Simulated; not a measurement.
# Mg started in the widest void in zincblende AlP, 65 atoms, charge +2

Wanted: geometry, formation energy and gap levels of the defect, compared across PBEsol, HSE06 and r²SCAN.

Program: an electronic-structure code, PAW, plane waves. These are calculated values, not measurements.

## 1. The starting cell

65 atoms (32 Al, 32 P, 1 Mg); a = 10.940 Å, b = 10.940 Å, c = 10.940 Å, α = 90.00°, β = 90.00°, γ = 90.00°. All atoms were shaken off their sites by about 0.02 Å along each axis. Defect site 1: (0.375, 0.375, 0.375).

Steps to follow: (2) PBEsol relaxation at the single k point (¼, ¼, ¼), on 8 threads of AMD EPYC 7R13; (3) HSE06 single point at the single k point (¼, ¼, ¼), on 8 threads of AMD EPYC 7R13; (4) r²SCAN single point at the single k point (¼, ¼, ¼), on 8 threads of AMD EPYC 7R13.

## 2. PBEsol relaxation in the fixed cell

in.yaml

```yaml
crystal:
  lattice:
    - [10.940000, 0.000000, 0.000000]
    - [0.000000, 10.940000, 0.000000]
    - [0.000000, 0.000000, 10.940000]
  atoms:
    - { symbol: Al, position: [0.000684, 0.001635, 0.000796] }
    - { symbol: Al, position: [0.998721, 0.000821, 0.502958] }
    - { symbol: Al, position: [0.999697, 0.499368, 0.999594] }
    - { symbol: Al, position: [0.000855, 0.498497, 0.498890] }
    - { symbol: Al, position: [0.498552, 0.998710, 0.997391] }
    - { symbol: Al, position: [0.499049, 0.002959, 0.498861] }
    - { symbol: Al, position: [0.501005, 0.499723, 0.999899] }
    - { symbol: Al, position: [0.497577, 0.504422, 0.499511] }
    - { symbol: Al, position: [0.253194, 0.250796, 0.000763] }
    - { symbol: Al, position: [0.248251, 0.251873, 0.497565] }
    - { symbol: Al, position: [0.249887, 0.745574, 0.999887] }
    - { symbol: Al, position: [0.250751, 0.750302, 0.498670] }
    - { symbol: Al, position: [0.752640, 0.249557, 0.998615] }
    - { symbol: Al, position: [0.749217, 0.248125, 0.500725] }
    - { symbol: Al, position: [0.748472, 0.751285, 0.002048] }
    - { symbol: Al, position: [0.750357, 0.753066, 0.500039] }
    - { symbol: Al, position: [0.254570, 0.996855, 0.251036] }
    - { symbol: Al, position: [0.250763, 0.000425, 0.748409] }
    - { symbol: Al, position: [0.247403, 0.498930, 0.247215] }
    - { symbol: Al, position: [0.249481, 0.502100, 0.749763] }
    - { symbol: Al, position: [0.748571, 0.001918, 0.249721] }
    - { symbol: Al, position: [0.748158, 0.000595, 0.751045] }
    - { symbol: Al, position: [0.748407, 0.498973, 0.248594] }
    - { symbol: Al, position: [0.750011, 0.500771, 0.748425] }
    - { symbol: Al, position: [0.999028, 0.250302, 0.250536] }
    - { symbol: Al, position: [0.001378, 0.246455, 0.747819] }
    - { symbol: Al, position: [0.003502, 0.750354, 0.248229] }
    - { symbol: Al, position: [0.003525, 0.749127, 0.748178] }
    - { symbol: Al, position: [0.500829, 0.250496, 0.252557] }
    - { symbol: Al, position: [0.501712, 0.252283, 0.751795] }
    - { symbol: Al, position: [0.500803, 0.750624, 0.252265] }
    - { symbol: Al, position: [0.499660, 0.748848, 0.748691] }
    - { symbol: P, position: [0.123252, 0.125216, 0.123403] }
    - { symbol: P, position: [0.127761, 0.126716, 0.626737] }
    - { symbol: P, position: [0.124060, 0.625080, 0.126039] }
    - { symbol: P, position: [0.123005, 0.625533, 0.623710] }
    - { symbol: P, position: [0.623794, 0.123628, 0.124269] }
    - { symbol: P, position: [0.625546, 0.123591, 0.628376] }
    - { symbol: P, position: [0.620760, 0.625908, 0.128414] }
    - { symbol: P, position: [0.625671, 0.625018, 0.623918] }
    - { symbol: P, position: [0.376649, 0.370765, 0.128355] }
    - { symbol: P, position: [0.375961, 0.372724, 0.624100] }
    - { symbol: P, position: [0.372248, 0.874702, 0.124710] }
    - { symbol: P, position: [0.374238, 0.875765, 0.626729] }
    - { symbol: P, position: [0.876978, 0.375017, 0.124248] }
    - { symbol: P, position: [0.876157, 0.375775, 0.625373] }
    - { symbol: P, position: [0.875023, 0.872909, 0.122692] }
    - { symbol: P, position: [0.876890, 0.876028, 0.625418] }
    - { symbol: P, position: [0.374989, 0.126471, 0.380010] }
    - { symbol: P, position: [0.374110, 0.124152, 0.872157] }
    - { symbol: P, position: [0.375521, 0.626146, 0.373357] }
    - { symbol: P, position: [0.371801, 0.624745, 0.872390] }
    - { symbol: P, position: [0.878522, 0.123773, 0.374986] }
    - { symbol: P, position: [0.875656, 0.125145, 0.875549] }
    - { symbol: P, position: [0.873497, 0.624723, 0.373929] }
    - { symbol: P, position: [0.874263, 0.628935, 0.873943] }
    - { symbol: P, position: [0.122170, 0.376942, 0.371476] }
    - { symbol: P, position: [0.122667, 0.372956, 0.874727] }
    - { symbol: P, position: [0.126535, 0.875930, 0.372761] }
    - { symbol: P, position: [0.124817, 0.877028, 0.877135] }
    - { symbol: P, position: [0.624952, 0.375145, 0.374492] }
    - { symbol: P, position: [0.627547, 0.371826, 0.875110] }
    - { symbol: P, position: [0.625724, 0.877287, 0.374915] }
    - { symbol: P, position: [0.623998, 0.874773, 0.875150] }
    - { symbol: Mg, position: [0.375648, 0.373108, 0.376350] }
  symmetry: { detect: false }
kpoints:
  mp_grid: { grid: [1, 1, 1], shift: [0.25, 0.25, 0.25] }
hamiltonian:
  xc: pbesol
total_charge: 2
scf:
  occupations: { method: fermi_dirac, width: 0.01 }
relax:
  f_tol: 0.03
  max_steps: 80
  escape_saddle: false
  adjacent_minimum: "off"
output:
  forces: true
  eigenvalues: true
  populations: true
  charged_corrections: { epsilon: 9.8 }
```

Started as:

```bash
> dft run in.yaml --threads 8 --pin off --max-ram 15200MiB --runs-dir r --events-out ev --progress --plain
```

Further steps of the session: HSE06 single point; Single point with r²SCAN.

What does the calculation give? Wanted: for each run, formation energy; host gap; top filled to lowest empty.

The runs gave:

| level | time | formation energy (eV) | host gap (eV) | top filled to lowest empty (eV) |
| --- | --- | --- | --- | --- |
| PBEsol, relaxation | 47 s (8 CPU threads) | -0.23 | 1.42 | 1.87 |
| HSE06 | 2.4 min (8 CPU threads) | -0.95 | 2.28 | 2.73 |
| r²SCAN | 34 s (8 CPU threads) | -0.36 | 1.89 | 2.34 |

| quantity | value |
| --- | --- |
| relaxation | 5 recorded steps, 2.21 eV gained |
| largest shift | 0.27 Å (Al8) |

**What this shows.** The relaxation lowers the energy by 2.21 eV; the largest shift is 0.27 Å (Al8). The formation energy at E_F = VBM goes from -0.23 eV (PBEsol) to -0.95 eV (HSE06), as the host gap goes from 1.42 to 2.28 eV. The reservoirs are the elements' reference phases; where the defect changes the composition, the value depends on that choice. r²SCAN shows no level inside the gap that the count of atoms sharing it marks as tightly localised. The price of HSE06 is about 4.4 times the time of r²SCAN here. The host's edges were read at Γ, so band-like levels at this k point need not coincide with them. One k point and a cell of this size can leave errors of several tenths of an eV. The dielectric constant of 9.8 in the correction is an assumed value.
